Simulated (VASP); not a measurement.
# CdTe (I-4m2) in VASP: further runs

Aim: see how the results for CdTe move with the level of theory and the settings. Levels: PBE, HSE06. Tasks: single point.

Program: VASP 6.6.1. These are calculated values, not measurements. Logs are shortened: lines on timing, memory, paths and dates and some standing lists are left out, and cuts for length are marked.

### Step 1. The cell of the first run

Symmetry: I-4m2, No. 119, tetragonal system. The conventional cell has a = 4.770 Å, b = 4.770 Å, c = 6.560 Å, α = 90.00°, β = 90.00°, γ = 90.00°. Cd (site symmetry -4m2) has 4 Te at 2.89 Å as nearest neighbours. Te (site symmetry -4m2) has 4 Cd at 2.89 Å as nearest neighbours.

The cell was built by a generator and needn't be a form met in nature.

### Step 2. Single point, PBE (biaxial_xy strain +2.8%)

INCAR reads:

```
SYSTEM = CdTe
PREC = Accurate
ENCUT = 520
EDIFF = 1E-7
ISMEAR = -1
SIGMA = 0.02
LREAL = .False.
LASPH = .True.
NELM = 100
ALGO = Fast
ISIF = 2
LWAVE = .False.
LCHARG = .False.
GGA = PE
NBANDS = 16
```

KPOINTS reads:

```
Automatic mesh
0
Gamma
  6 6 6
  0 0 0
```

POSCAR reads:

```
CdTe
1.0
    0.0000000000      3.3727778470      3.2799551172
    3.3727778470      0.0000000000      3.2799551172
    3.3727778470      3.3727778470      0.0000000000
Cd Te
1 1
Direct
    0.0000000000      0.0000000000      0.0000000000
    0.2500000000      0.2500000000      0.2500000000
```

Potentials or basis: VASP PAW PBE potentials, release 64 (Cd, Te).

On the command line:

```sh
> cat potpaw_PBE.64/Cd/POTCAR potpaw_PBE.64/Te/POTCAR > POTCAR
> mpirun -np 1 vasp_std > vasp.out
```

OUTCAR:

```text
SYSTEM = CdTe
   PREC = Accurate
   ENCUT = 520
   EDIFF = 1E-7
   ISMEAR = -1
   LREAL = .False.
   LASPH = .True.
   NELM = 100
   ISIF = 2
   GGA = PE

 ion  position               nearest neighbor table
   1  0.000  0.000  0.000-   2 2.89   2 2.89   2 2.89   2 2.89
   2  0.250  0.250  0.250-   1 2.89   1 2.89   1 2.89   1 2.89

  LATTYP: Found a body centered tetragonal cell.
 ALAT       =     4.7698281741
 C/A-ratio  =     1.3752927768

  Lattice vectors:

 A1 = (   0.0000000000,  -3.3727778470,  -3.2799551172)
 A2 = (   0.0000000000,   3.3727778470,  -3.2799551172)
 A3 = (   3.3727778470,   0.0000000000,   3.2799551172)

Analysis of symmetry for initial positions (statically):
=====================================================================
 Subroutine PRICEL returns:
 Original cell was already a primitive cell.

 Routine SETGRP: Setting up the symmetry group for a
 body centered tetragonal supercell.

 Subroutine GETGRP returns: Found  8 space group operations
 (whereof  8 operations were pure point group operations)
 out of a pool of 16 trial point group operations.

The static configuration has the point symmetry D_2d.

Analysis of symmetry for dynamics (positions and initial velocities):
=====================================================================
 Subroutine PRICEL returns:
 Original cell was already a primitive cell.

 Routine SETGRP: Setting up the symmetry group for a
 body centered tetragonal supercell.

 Subroutine GETGRP returns: Found  8 space group operations
 (whereof  8 operations were pure point group operations)
 out of a pool of 16 trial point group operations.

The dynamic configuration has the point symmetry D_2d.

 Subroutine INISYM returns: Found  8 space group operations
 (whereof  8 operations are pure point group operations),
 and found     1 'primitive' translations

----------------------------------------------------------------------------------------

                                     Primitive cell

  volume of cell :      74.6231

  direct lattice vectors                    reciprocal lattice vectors
     0.000000000  3.372777847  3.279955117    -0.148245755  0.148245755  0.152441110
     3.372777847  0.000000000  3.279955117     0.148245755 -0.148245755  0.152441110
     3.372777847  3.372777847  0.000000000     0.148245755  0.148245755 -0.152441110

  length of vectors
     4.704650463  4.704650463  4.769828174     0.259214005  0.259214005  0.259214005

  position of ions in fractional coordinates (direct lattice)
     0.000000000  0.000000000  0.000000000
     0.250000000  0.250000000  0.250000000

  ion indices of the primitive-cell ions
   primitive index   ion index
                 1           1
                 2           2

----------------------------------------------------------------------------------------

 KPOINTS: Automatic mesh

Automatic generation of k-mesh.
 Grid dimensions read from file:
 generate k-points for:    6    6    6

 Generating k-lattice:

  Cartesian coordinates                     Fractional coordinates (reciprocal lattice)
    -0.024707626  0.024707626  0.025406852     0.166666667 -0.000000000  0.000000000
     0.024707626 -0.024707626  0.025406852    -0.000000000  0.166666667  0.000000000
     0.024707626  0.024707626 -0.025406852     0.000000000  0.000000000  0.166666667

  Length of vectors
     0.043202334  0.043202334  0.043202334

  Shift w.r.t. Gamma in fractional coordinates (k-lattice)
     0.000000000  0.000000000  0.000000000

 Subroutine IBZKPT returns following result:
 ===========================================

 Found     30 irreducible k-points:

 Following reciprocal coordinates:
            Coordinates               Weight
  0.000000  0.000000  0.000000      1.000000
  0.166667  0.000000  0.000000      8.000000
  0.333333  0.000000  0.000000      8.000000
  0.500000 -0.000000  0.000000      4.000000
  0.166667  0.166667  0.000000      2.000000
  0.333333  0.166667  0.000000      8.000000
[... 16 lines left out ...]
  0.333333  0.000000  0.333333      4.000000
  0.500000 -0.000000  0.333333     16.000000
 [... further k-points ...]
   k-points           NKPTS =     30   k-points in BZ     NKDIM =     30   number of bands    NBANDS=     16
   number of dos      NEDOS =    301   number of ions     NIONS =      2
   total plane-waves  NPLWV =  46656
   dimension x,y,z NGX =    36 NGY =   36 NGZ =   36
   dimension x,y,z NGXF=    72 NGYF=   72 NGZF=   72
   ions per type =               1   1
   NGX,Y,Z   is equivalent  to a cutoff of  12.72, 12.72, 12.55 a.u.
   NGXF,Y,Z  is equivalent  to a cutoff of  25.44, 25.44, 25.09 a.u.
 SYSTEM =  CdTe
   PREC   = accura    normal or accurate (medium, high low for compatibility)
   ISTART =      0    job   : 0-new  1-cont  2-samecut
   ICHARG =      2    charge: 1-file 2-atom 10-const
   ISPIN  =      1    spin polarized calculation?
   LNONCOLLINEAR =      F non collinear calculations
   LSORBIT =      F    spin-orbit coupling
   LASPH  =      T    aspherical Exc in radial PAW
   ENCUT  =  520.0 eV  38.22 Ry    6.18 a.u.   8.75  8.75  8.87*2*pi/ulx,y,z
   NELM   =    100;   NELMIN=  2; NELMDL= -5     # of ELM steps
   EDIFF  = 0.1E-06   stopping-criterion for ELM
   LREAL  =      F    real-space projection
   EDIFFG = 0.1E-05   stopping-criterion for IOM
   NSW    =      0    number of steps for IOM
   IBRION =     -1    ionic relax: 0-MD 1-quasi-New 2-CG
   NFREE  =      0    steps in history (QN), initial steepest desc. (CG)
   ISIF   =      2    stress and relaxation
   ISYM   =      2    0-nonsym 1-usesym 2-fastsym
   POTIM  = 0.5000    time-step for ionic-motion
   TEBEG  =    0.0;   TEEND  =   0.0 temperature during run
   PSTRESS=    0.0 pullay stress
   NELECT =      18.0000    total number of electrons
   NUPDOWN=      -1.0000    fix difference up-down
   EMIN   =  10.00;   EMAX   =-10.00  energy-range for DOS
   EFERMI =   0.00;   METHOD = LEGACY
   ISMEAR =    -1;   SIGMA  =   0.02  broadening in eV -4-tet -1-fermi 0-gaus
   EFERMI_NEDOS =   21; number of points for ismear=-14 and -15
   IALGO  =     68    algorithm
   IMIX   =      4    mixing-type and parameters
     AMIX     =   0.40;   BMIX     =  1.00
     AMIX_MAG =   1.60;   BMIX_MAG =  1.00
  volume/ion in A,a.u.               =      37.31       251.79
  Fermi-wavevector in a.u.,A,eV,Ry     =   1.019079  1.925780 14.129951  1.038522
  Thomas-Fermi vector in A             =   2.152573
   LORBIT       =      0    0 simple, 1 ext, 2 COOP (PROOUT), +10 PAW based schemes
   GGA     = PE    functional components
   LHFCALC =     F    Hartree Fock is set to
   AEXX    =    0.0000 exact exchange contribution
   IVDW    =     0    specifies the selected vdW correction
   LEPSILON=     F    determine dielectric tensor
   LRPA    =     F    only Hartree local field effects (RPA)
 non-spin polarized calculation
 RMM-DIIS sequential band-by-band and
  energy-cutoff  :      520.00
  volume of cell :       74.62
 maximum number of plane-waves:      2036
   NGX = 17   NGY = 17   NGZ = 17

 number of electron      17.9999996 magnetization

 Free energy of the ion-electron system (eV)
  ---------------------------------------------------
  ext. energy  EPLUGINS =         0.00000000
  ---------------------------------------------------
  free energy    TOTEN  =        -4.79992672 eV

  energy without entropy =       -4.79992664  energy(sigma->0) =       -4.79992668

 E-fermi :   1.8327     XC(G=0):  -8.1818

 val. band max:        1.6123885020   @ k =   0.0000   0.0000   0.0000
 cond. band min:       2.0522936438   @ k =   0.0000   0.0000   0.0000
 fundamental gap:      0.4399051419
 Fermi energy:         1.8327074494

 k-point     1 :       0.0000    0.0000    0.0000
  band No.  band energies     occupation
      1      -9.1278      2.00000
      2      -6.4586      2.00000
      3      -6.4586      2.00000
      4      -6.4523      2.00000
      5      -6.2596      2.00000
      6      -6.2581      2.00000
[... 8 lines left out ...]
     15      10.5728      0.00000
     16      10.9115      0.00000

 k-point     2 :       0.1667    0.0000    0.0000
  band No.  band energies     occupation
      1      -9.0480      2.00000
      2      -6.4446      2.00000
      3      -6.4404      2.00000
      4      -6.3828      2.00000
      5      -6.2596      2.00000
      6      -6.2592      2.00000
[... 8 lines left out ...]
     15       9.8779      0.00000
     16      10.1126      0.00000

 k-point     3 :       0.3333    0.0000    0.0000
  band No.  band energies     occupation
      1      -8.8895      2.00000
      2      -6.4207      2.00000
      3      -6.4156      2.00000
      4      -6.2587      2.00000
      5      -6.2548      2.00000
      6      -6.1556      2.00000
[... 8 lines left out ...]
     15      10.3369      0.00000
     16      10.3424      0.00000

 k-point     4 :       0.5000   -0.0000    0.0000
  band No.  band energies     occupation
      1      -8.8121      2.00000
      2      -6.4115      2.00000
      3      -6.4056      2.00000
      4      -6.2549      2.00000
      5      -6.2492      2.00000
      6      -5.9756      2.00000
[... 8 lines left out ...]
     15      11.5455      0.00000
     16      11.7200      0.00000
[... 324 lines left out ...]
 k-point    22 :      -0.3333    0.5000    0.1667
  band No.  band energies     occupation
      1      -8.7129      2.00000
      2      -6.3597      2.00000
      3      -6.3535      2.00000
      4      -6.2970      2.00000
      5      -6.2458      2.00000
      6      -5.8082      2.00000
[... 8 lines left out ...]
     15      12.2659      0.00000
     16      12.6092      0.00000

 k-point    23 :       0.3333    0.0000    0.3333
  band No.  band energies     occupation
      1      -8.8173      2.00000
      2      -6.3716      2.00000
      3      -6.3620      2.00000
      4      -6.3151      2.00000
      5      -6.2425      2.00000
      6      -6.0939      2.00000
[... 8 lines left out ...]
     15      11.6742      0.00000
     16      13.0705      0.00000

 k-point    24 :       0.5000   -0.0000    0.3333
  band No.  band energies     occupation
      1      -8.7427      2.00000
      2      -6.3654      2.00000
      3      -6.3496      2.00000
      4      -6.3020      2.00000
      5      -6.2432      2.00000
      6      -5.9082      2.00000
[... 8 lines left out ...]
     15      11.9601      0.00000
     16      12.5763      0.00000

 [... further k-points ...]

------------------------ aborting loop because EDIFF is reached ----------------------------------------

  FORCE on cell =-STRESS in cart. coord.  units (eV):
  Direction    XX          YY          ZZ          XY          YZ          ZX
  --------------------------------------------------------------------------------------
  -------------------------------------------------------------------------------------
  Total       -0.4746260     -0.4746260     -0.2628061      0.0000000      0.0000000     -0.0000000
  in kB      -10.1903425    -10.1903425     -5.6425140      0.0000000      0.0000000     -0.0000000
  external PRESSURE =      -8.6743997 kB  Pullay stress =       0.0000000 kB

 VOLUME and BASIS-vectors are now :
 -----------------------------------------------------------------------------
  energy-cutoff  :      520.00
  volume of cell :       74.62
      direct lattice vectors                 reciprocal lattice vectors
     0.000000000  3.372777847  3.279955117    -0.148245755  0.148245755  0.152441110
     3.372777847  0.000000000  3.279955117     0.148245755 -0.148245755  0.152441110
     3.372777847  3.372777847  0.000000000     0.148245755  0.148245755 -0.152441110

 POSITION                                       TOTAL-FORCE (eV/Angst)
 -----------------------------------------------------------------------------------
      0.00000      0.00000      0.00000         0.000000     -0.000000     -0.000000
      1.68639      1.68639      1.63998        -0.000000      0.000000      0.000000
 -----------------------------------------------------------------------------------
    total drift:                               -0.000001     -0.000001     -0.000000

  FREE ENERGIE OF THE ION-ELECTRON SYSTEM (eV)
  ---------------------------------------------------
  free  energy   TOTEN  =        -4.7999267209 eV

  energy  without entropy=       -4.7999266446  energy(sigma->0) =       -4.79992668
```

Wall time 23 s (1 thread of AMD EPYC 9R45 (Zen 5), shared host); peak memory 0.19 GiB.

Results:

- Free energy: -4.7999 eV
- Pressure: -0.9 GPa
- Band gap on the k mesh: 0.44 eV, direct

Caveat: spin-orbit coupling is left out, which moves the levels of the heavy elements.

### Step 3. Single point, HSE06 (epitaxial_111 strain -3.5%)

POSCAR reads:

```
CdTe
1.0
    0.1371605029      3.3036291730      3.3036291730
    3.3036291730      0.1371605029      3.3036291730
    3.3036291730      3.3036291730      0.1371605029
Cd Te
1 1
Direct
    0.0043199939      0.0043199939      0.0043199939
    0.2456800061      0.2456800061      0.2456800061
```

INCAR.step1 reads:

```
SYSTEM = CdTe
ALGO = Normal
EDIFF = 1E-5
ENCUT = 520
GGA = PE
ISIF = 2
ISMEAR = 0
LASPH = .True.
LCHARG = .False.
LREAL = .False.
LWAVE = .True.
NBANDS = 16
NELM = 100
PREC = Accurate
SIGMA = 0.01
```

INCAR.step2 reads:

```
SYSTEM = CdTe
ALGO = Normal
EDIFF = 1E-7
ENCUT = 520
GGA = PE
HFSCREEN = 0.2079
ISIF = 2
ISMEAR = 0
ISTART = 1
LASPH = .True.
LCHARG = .False.
LHFCALC = .True.
LREAL = .False.
LWAVE = .False.
NBANDS = 16
NELM = 100
PREC = Accurate
PRECFOCK = Normal
SIGMA = 0.01
```

KPOINTS reads:

```
k-points
0
Gamma
  4 4 4
  0 0 0
```

Potentials or basis: VASP PAW PBE potentials, release 64 (Cd, Te).

On the command line:

```sh
> cat potpaw_PBE.64/Cd/POTCAR potpaw_PBE.64/Te/POTCAR > POTCAR
> cp INCAR.step1 INCAR
> mpirun -np 1 vasp_std > vasp.out
> cp INCAR.step2 INCAR
> mpirun -np 1 vasp_std > vasp.out
```

It took 16 min on 1 thread of AMD EPYC 9R45 (Zen 5), shared host; peak memory 0.29 GiB.

The run converged. Its results:

- Free energy: -5.9490 eV
- Pressure: 2.1 GPa
- Largest force: 0.021 eV/Å
- Band gap on the k mesh: 1.39 eV, direct

Forces on the atoms (eV/Å):
```
Cd  -0.012 -0.012 -0.012
Te   0.012  0.012  0.012
```

Stress tensor (GPa, compression positive):
```
 2.05 -0.88 -0.88
-0.88  2.05 -0.88
-0.88 -0.88  2.05
```

Levels at points of the mesh, in eV from the valence-band top:
```csv
k point,band 7,band 8,band 9,band 10,band 11,band 12
"(0.00, 0.00, 0.00)",-0.42,0.00,0.00,1.39,5.04,5.56
"(0.50, 0.00, 0.00)",-4.85,-1.18,-0.87,2.33,5.81,5.86
"(0.50, 0.50, 0.00)",-4.75,-2.32,-1.95,2.90,3.54,9.54
"(0.50, 0.50, 0.50)",-5.05,-0.76,-0.76,2.96,6.21,6.21
```

Caveat: the k mesh is coarse (spacing up to 0.43 Å⁻¹), so the values aren't converged, least of all with exact exchange; the PAW data sets were made with another functional, which shifts forces and pressure a little; spin-orbit coupling is left out, which moves the levels of the heavy elements.
